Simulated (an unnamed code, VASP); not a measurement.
# Te2Mo in two plane-wave programs

One calculation is typed for both programs; each brings its own data sets. How far apart do they land? The cell is taken from a series of runs on this material, whose earlier steps may have relaxed, scaled, displaced or heated it; both programs get it as it stands.

Program: the unnamed code. Level of theory: plane waves, with VASP 6.6.1 beside it; PBEsol, spin-orbit coupling. Results are calculated unless marked as measured.

### Step 1. Set-up

The cell holds 6 atoms: 2 Mo and 4 Te. Cell: a = 3.439 Å, b = 3.439 Å, c = 43.800 Å, α = 90.0°, β = 90.0°, γ = 120.0°. Vacuum lies along c.

### Step 2. VASP: single point, PBEsol, spin-orbit coupling

A single point takes one fixed geometry, so differences don't come from the geometry; what else differs is listed under the comparison.

Lines of VASP's logs that name or quote its potential files are left out.

INCAR reads:

```
SYSTEM = Te2Mo
PREC = Accurate
ENCUT = 400
EDIFF = 1E-06
NELM = 200
ISMEAR = -1
SIGMA = 0.02
LREAL = .FALSE.
ALGO = Normal
GGA = PS
LNONCOLLINEAR = .TRUE.
MAGMOM = 0 0 0 0 0 0 0 0 0 0 0 0 0 0 0 0 0 0
NBANDS = 64
GGA_COMPAT = .FALSE.
LASPH = .TRUE.
LSORBIT = .TRUE.
LMAXMIX = 4
LORBIT = 11
LWAVE = .FALSE.
LCHARG = .FALSE.
ISIF = 2
LDIPOL = .TRUE.
IDIPOL = 3
DIPOL = 0.5 0.5 0.5
LVHAR = .TRUE.
EFERMI = MIDGAP
NELMDL = -8
KPAR = 2
```

POSCAR reads:

```
Te2Mo
1.0
    3.4387698212      0.0000000000      0.0000000000
   -1.7193849106      2.9780620229      0.0000000000
    0.0000000000      0.0000000000     43.8000000000
Mo Te
2 4
Direct
    0.3333333333      0.6666666667      0.4238334462
    0.6666666666      0.3333333334      0.5761665538
    0.6666666666      0.3333333334      0.4653560059
    0.6666666666      0.3333333334      0.3824001195
    0.3333333333      0.6666666667      0.6175998805
    0.3333333333      0.6666666667      0.5346439941
```

KPOINTS reads:

```
Automatic mesh
0
Gamma
6 6 1
0 0 0
```

PAW data sets: Mo_sv and Te (PBE family, release 64).

The run is started by

```sh
$ mpirun -np 2 vasp_ncl
```

Numbers of over 12 decimals in the logs are rounded to 6 here.

What it wrote:

```text
[banner, memory and clock lines left out]
running    2 mpi-ranks, on    1 nodes
 distrk:  each k-point on    1 cores,    2 groups
 distr:  one band on    1 cores,    1 groups

 POSCAR found type information on POSCAR MoTe
 POSCAR found :  2 types and       6 ions
|                                                                             |
|               ----> ADVICE to this user running VASP <----                  |
|                                                                             |
|     You enforced a specific xc type in the INCAR file but a different       |
|     [... a line on the potential file left out ...]
|     I HOPE YOU KNOW WHAT YOU ARE DOING!                                     |
|                                                                             |

 LDA part: xc-table for (Slater+PW92), standard interpolation
 POSCAR, INCAR and KPOINTS ok, starting setup
 FFT: planning ... GRIDC
 FFT: planning ... GRID_SOFT
 FFT: planning ... GRID
 WAVECAR not read
 entering main loop
       N       E                     dE             d eps       ncg     rms          rms(c)
DAV:   1     0.387094543548E+03    0.38709E+03   -0.21813E+04  1136   0.102E+03
DAV:   2    -0.660961178645E+01   -0.39370E+03   -0.38541E+03  1176   0.265E+02
DAV:   3    -0.398099565202E+02   -0.33200E+02   -0.32684E+02  1088   0.696E+01
DAV:   4    -0.412509555544E+02   -0.14410E+01   -0.14250E+01  1232   0.137E+01
DAV:   5    -0.412875150017E+02   -0.36559E-01   -0.36345E-01  1232   0.239E+00
DAV:   6    -0.412885988994E+02   -0.10839E-02   -0.10827E-02  1256   0.365E-01
DAV:   7    -0.412886276435E+02   -0.28744E-04   -0.28727E-04  1232   0.643E-02
DAV:   8    -0.412886289786E+02   -0.13351E-05   -0.13344E-05  1120   0.109E-02    0.255E+01
DAV:   9    -0.402907003680E+02    0.99793E+00   -0.63319E+00  1000   0.137E+01    0.100E+01
DAV:  10    -0.401705971056E+02    0.12010E+00   -0.45443E+00  1008   0.990E+00    0.672E+00
DAV:  11    -0.398356044313E+02    0.33499E+00   -0.12476E+00  1040   0.576E+00    0.398E+00
DAV:  12    -0.398365958813E+02   -0.99145E-03   -0.13017E-01  1032   0.153E+00    0.144E+00
DAV:  13    -0.398325850793E+02    0.40108E-02   -0.69985E-03  1136   0.485E-01    0.922E-01
DAV:  14    -0.398315867740E+02    0.99831E-03   -0.15735E-03  1152   0.228E-01    0.491E-01
[...]
DAV:  23    -0.398315103877E+02   -0.47556E-04   -0.23766E-06   816   0.491E-03    0.166E-03
DAV:  24    -0.398315371277E+02   -0.26740E-04   -0.47855E-07   712   0.166E-03    0.200E-03
DAV:  25    -0.398315616697E+02   -0.24542E-04   -0.48080E-07   728   0.156E-03    0.300E-03
DAV:  26    -0.398315763989E+02   -0.14729E-04   -0.18615E-07   656   0.957E-04    0.219E-03
DAV:  27    -0.398315858097E+02   -0.94108E-05   -0.19530E-07   664   0.117E-03    0.235E-04
DAV:  28    -0.398315895399E+02   -0.37302E-05   -0.54340E-08   584   0.582E-04    0.449E-04
DAV:  29    -0.398315916037E+02   -0.20638E-05   -0.44578E-08   608   0.399E-04    0.460E-04
DAV:  30    -0.398315922444E+02   -0.64075E-06   -0.63562E-09   520   0.275E-04
   1 F= -.39831592E+02 E0= -.39831592E+02  d E =-.723764E-09  mag=    -0.0000     0.0000     0.0000
```

OUTCAR, selected parts (step 2):

```text
ion  position               nearest neighbor table
   1  0.333  0.667  0.424-   4 2.69   4 2.69   4 2.69   3 2.69   3 2.69   3 2.69
   2  0.667  0.333  0.576-   5 2.69   5 2.69   5 2.69   6 2.69   6 2.69   6 2.69
   3  0.667  0.333  0.465-   1 2.69   1 2.69   1 2.69   6 3.63   6 3.63   6 3.63   4 3.63
   4  0.667  0.333  0.382-   1 2.69   1 2.69   1 2.69   3 3.63
   5  0.333  0.667  0.618-   2 2.69   2 2.69   2 2.69   6 3.63
   6  0.333  0.667  0.535-   2 2.69   2 2.69   2 2.69   3 3.63   3 3.63   3 3.63   5 3.63

  LATTYP: Found a hexagonal cell.
 ALAT       =     3.4387698212
 C/A-ratio  =    12.7371130600

 Subroutine GETGRP returns: Found 12 space group operations
 (whereof 12 operations were pure point group operations)

The static configuration has the point symmetry D_3d.

 Found      7 irreducible k-points:

   k-points           NKPTS =      7   k-points in BZ     NKDIM =      7   number of bands    NBANDS=     64

   dimension x,y,z NGX =    24 NGY =   24 NGZ =  288
   dimension x,y,z NGXF=    48 NGYF=   48 NGZF=  576

   ENCUT  =  400.0 eV  29.40 Ry    5.42 a.u.   5.61  5.61 71.43*2*pi/ulx,y,z

   NELECT =      52.0000    total number of electrons

 k-points in reciprocal lattice and weights: Automatic mesh
   0.00000000  0.00000000  0.00000000       0.028
   0.16666667  0.00000000  0.00000000       0.167
   0.33333333  0.00000000  0.00000000       0.167
   0.50000000  0.00000000  0.00000000       0.083
   0.16666667  0.16666667  0.00000000       0.167
   0.33333333  0.16666667  0.00000000       0.333
   0.33333333  0.33333333  0.00000000       0.056

 dipolmoment           0.000000      0.000000     -0.000000 electrons x Angstroem

 average (electrostatic) potential at core
       1 -81.6609       2 -81.6609       3 -94.4998       4 -94.4653       5 -94.4653
       6 -94.4998

 E-fermi :   0.0467

 k-point     1 :       0.0000    0.0000    0.0000
  band No.  band energies     occupation
    ...
     48      -1.2880      1.00000
     49      -1.2589      1.00000
     50      -1.2589      1.00000
     51      -0.3109      1.00000
     52      -0.3109      1.00000
     53       2.3454      0.00000
     54       2.3454      0.00000
     55       2.5103      0.00000
     56       2.5103      0.00000
     57       2.7120      0.00000
    ...

 k-point     2 :       0.1667    0.0000    0.0000
  band No.  band energies     occupation
    ...
     48      -1.4419      1.00000
     49      -1.2992      1.00000
     50      -1.2992      1.00000
     51      -0.7571      1.00000
     52      -0.7571      1.00000
     53       1.4606      0.00000
     54       1.4606      0.00000
     55       1.5714      0.00000
     56       1.5714      0.00000
     57       1.7576      0.00000
    ...

 k-point     3 :       0.3333    0.0000    0.0000
  band No.  band energies     occupation
    ...
     48      -1.6175      1.00000
     49      -1.1437      1.00000
     50      -1.1437      1.00000
     51      -1.0159      1.00000
     52      -1.0159      1.00000
     53       0.7876      0.00000
     54       0.7876      0.00000
     55       1.0916      0.00000
     56       1.0916      0.00000
     57       1.2103      0.00000
    ...

  Total        2.8752515      2.8752515      1.9978155     -0.0000000     -0.0000000      0.0000000
  in kB       10.2701189     10.2701189      7.1360027     -0.0000000     -0.0000000      0.0000000
  external PRESSURE =       9.2254135 kB  Pullay stress =       0.0000000 kB

  energy-cutoff  :      400.00
  volume of cell :      448.55
      direct lattice vectors                 reciprocal lattice vectors
     3.438769821  0.000000000  0.000000000     0.290801668  0.167894421  0.000000000
    -1.719384911  2.978062023  0.000000000     0.000000000  0.335788843  0.000000000
     0.000000000  0.000000000 43.800000000     0.000000000  0.000000000  0.022831050

 POSITION                                       TOTAL-FORCE (eV/Angst)
 -----------------------------------------------------------------------------------
     -0.00000      1.98537     18.56390         0.000000     -0.000000     -0.084427
      1.71938      0.99269     25.23610        -0.000000      0.000000      0.084427
      1.71938      0.99269     20.38259        -0.000000      0.000000      0.001389
      1.71938      0.99269     16.74913         0.000000      0.000000     -0.160467
     -0.00000      1.98537     27.05087        -0.000000     -0.000000      0.160467
     -0.00000      1.98537     23.41741         0.000000     -0.000000     -0.001389
 -----------------------------------------------------------------------------------
    total drift:                                0.000001     -0.000001     -0.000000

  FREE ENERGIE OF THE ION-ELECTRON SYSTEM (eV)
  ---------------------------------------------------
  free  energy   TOTEN  =       -39.8315922444 eV

  energy  without entropy=      -39.8315922437  energy(sigma->0) =      -39.83159224

 vacuum level on the upper side and lower side of the slab         4.257         4.257

 Spin-Orbit-Coupling matrix elements
 Ion:    1  E_soc:     -0.2050308
 Ion:    2  E_soc:     -0.2050308
 Ion:    3  E_soc:     -0.1997898
 Ion:    4  E_soc:     -0.1977413
 Ion:    5  E_soc:     -0.1977413
 Ion:    6  E_soc:     -0.1997898

 total charge
# of ion       s       p       d       tot
------------------------------------------
    1        2.262   6.160   4.042  12.464
    2        2.262   6.160   4.042  12.464
    3        1.388   1.984   0.075   3.447
    4        1.385   1.995   0.068   3.448
    5        1.385   1.995   0.068   3.448
    6        1.388   1.984   0.075   3.447
--------------------------------------------------
tot         10.069  20.278   8.370  38.717

 magnetization (x)
# of ion       s       p       d       tot
------------------------------------------
    1       -0.000  -0.000   0.000  -0.000
    2       -0.000  -0.000   0.000  -0.000
    3        0.000   0.000   0.000   0.000
    4        0.000   0.000   0.000   0.000
    5        0.000   0.000   0.000   0.000
    6        0.000   0.000   0.000   0.000
--------------------------------------------------
tot          0.000  -0.000   0.000   0.000

 magnetization (y)
# of ion       s       p       d       tot
------------------------------------------
    1       -0.000   0.000  -0.000  -0.000
    2       -0.000   0.000  -0.000  -0.000
    3       -0.000  -0.000   0.000  -0.000
    4       -0.000   0.000   0.000   0.000
    5       -0.000   0.000   0.000   0.000
    6       -0.000  -0.000   0.000  -0.000
--------------------------------------------------
tot         -0.000   0.000  -0.000  -0.000

 magnetization (z)
# of ion       s       p       d       tot
------------------------------------------
    1        0.000   0.000   0.000   0.000
    2        0.000   0.000   0.000   0.000
    3        0.000   0.000   0.000   0.000
    4        0.000   0.000   0.000   0.000
    5        0.000   0.000   0.000   0.000
    6        0.000   0.000   0.000   0.000
--------------------------------------------------
tot          0.000   0.000   0.000   0.000

[... 3 further parts left out ...]
```

This run has no spin polarisation, so a moment on Mo, if there is one, isn't seen.

[end of part 1 of 2]

[Lines on the potential files, build, host, timing and source positions are cut from VASP's logs without a mark.]

[Logs are printed without paths, hosts, clocks, repeated set-up lines and the standing remarks that a program may print on its own settings, such as how far it seeks lower states.]

[Hosts, paths, dates, database ids (printed as entryN), source tags and the programs' standing remarks are cut or masked in the printed files.]

[VASP runs that did not converge can be left out without a line of their own.]
